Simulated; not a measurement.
input.yaml

```yaml
crystal:
  lattice:
    - [4.3552605937, 0.0, 0.0]
    - [-2.1776302968, 3.7717663143, 0.0]
    - [0.0, 0.0, 14.2576036472]
  atoms:
    - { symbol: Sr, position: [1.0, 1.0, 0.0] }
    - { symbol: Sr, position: [1.0, 1.0, 0.5] }
    - { symbol: Sr, position: [0.3333333333, 0.6666666667, 0.25] }
    - { symbol: Sr, position: [0.6666666667, 0.3333333333, 0.75] }
hamiltonian:
  xc: rpbe
  pseudopotentials:
    kind: paw
    paw:
      Sr: "pseudopotentials/Sr.paw"
basis:
  ecutwfc: 420
  fft_grid_basis: typed
kpoints:
  mp_grid: { grid: [11, 11, 3], shift: [0, 0, 0] }
magnetization:
  spin_polarized: false
scf:
  occupations: { method: fermi_dirac, width: 0.1 }
```

Output

```
Engine: dft, aarch64-unknown-linux-gnu
Pseudopotentials: kind: paw
Pseudopotential: Sr, paw, valence charge 10, recommended cutoff 420 eV (normal) 
Functional definition: RPBE
  parameter kappa = 0.804
  parameter beta = 0.06672455060314922
  exchange = rpbe_x(kappa = kappa, mu = beta*pi^2/3)
  correlation = pbe_c(beta = beta)
Crystal: 4 atoms, lattice volume = 234.210 Å³
Basis set: ecut = 420 eV, 4613 PW (Γ)
Bands: 24, of which v1, the nominal top of the filled ones, is band 20 counted from 1 (19 counted from 0)
Symmetry: 24 space group operations
Space group: P63/mmc (ITA 194), of the structure as read, at distance tolerance 6.2e-5 Å
k-points: 32 of 363
Non-local potential: Sr, projectors of the file, l = 0: 3, l = 1: 2, l = 2: 2
PAW form: soft (Blöchl's): semilocal exchange-correlation on the pseudo side does not see the compensation charge
PAW frozen core: Sr, regenerated for the run's functional, and the local potential with it (the file was generated under x = pbe(κ = 0.804, μ = 0.2195149727645171), c = pbe(β = 0.06672455060314922))
PAW one-centre angular grid: Sr, 110 points (default); XC on 64 Gauss nodes
Initial density: superposition of atomic densities (neutral atoms: chi_scale 0, normalization atom), corrected by the library's trained network
Initial wavefunctions: pseudopotential atomic-orbital guess
Functional: x = rpbe, c = pbe(β = 0.06672455060314922)
SCF iter   1: F=—  HF=-14204.186167 eV  |F-HF|=—  |Δ(HF+E_count)|=         —  Δρ=1.77e-3  dr2=1.02e-2  ethr=1.77e-3  ⟨swp⟩=10.5  Hψ=9352  notcnv=0
automatic band count: the SCF goes on with 28 bands, as 24 were too few: the levels above may hold too much charge
SCF iter   2: F=—  HF=-14204.190059 eV  |F-HF|=—  |Δ(HF+E_count)|=   3.89e-3  Δρ=1.27e-3  dr2=5.78e-3  ethr=2.55e-5  ⟨swp⟩=2.9  Hψ=1686  notcnv=0
SCF iter   3: F=—  HF=-14204.191182 eV  |F-HF|=—  |Δ(HF+E_count)|=   1.12e-3  Δρ=3.41e-4  dr2=5.47e-4  ethr=1.45e-5  ⟨swp⟩=1.9  Hψ=1003  notcnv=0
SCF iter   4: F=—  HF=-14204.191110 eV  |F-HF|=—  |Δ(HF+E_count)|=   7.23e-5  Δρ=8.14e-5  dr2=3.28e-5  ethr=1.37e-6  ⟨swp⟩=1.0  Hψ=896  notcnv=0
SCF iter   5: F=—  HF=-14204.191379 eV  |F-HF|=—  |Δ(HF+E_count)|=   2.69e-4  Δρ=2.63e-5  dr2=9.98e-7  ethr=8.20e-8  ⟨swp⟩=2.2  Hψ=1198  notcnv=0
SCF iter   6: F=-14204.191379 eV  HF=-14204.191379 eV  |F-HF|=1.72e-8  |Δ(HF+E_count)|=   4.70e-7  Δρ=3.53e-6  dr2=2.55e-8  ethr=2.50e-10  ⟨swp⟩=3.9  Hψ=2455  notcnv=0
SCF 1 converged in 6 iterations: F = -14204.191379 eV  dr2 = 2.55e-8
SCF converged after 6 iterations
Free energy (F): -14204.191379 eV
Harris-Foulkes:  -14204.191379 eV  (|F-HF|=1.72e-8)
Internal energy: -14204.008909 eV  (E = F + TS)
E sigma→0 (E₀):  -14204.100144 eV
Entropy (-TS):   -0.182471 eV (-45.618 meV/atom)
Fermi energy:    4.726462 eV
--- Per-component energies (eV) ---
  E_band       = -562.969681
  E_kinetic    = 964.767049
  E_local      = -3148.388923  (includes V_loc(G=0)·N_el)
  E_nonlocal   = 806.874286
  E_hartree    = 805.056065
  E_xc         = -686.670743
  E_vxc        = -636.470309  (∫ρ·V_xc dr)
  E_paw        = -10803.322720  (= ΣΔE_a)
  E_vpaw       = -159.868242  (= ΣTr[D̂ρ^β])
  E_aug_tail   = -0.000004  (compensation charges beyond the density's cutoff)
  E_ewald      = -2142.056400
  E_core_change = -0.267519  (= ΣΔE_core)
  E_smearing   = -0.182471  (= −TS)
  E_closure    = 0.000000  (closes the sum)
  Σ components = -14204.191379   (vs F -14204.191379, Δ=0.00e0)
```

Time and hardware: the run behind this (4 atoms in its input) needed 4.9 s (wall time) on 2 threads (processor not recorded). The program was a development build.
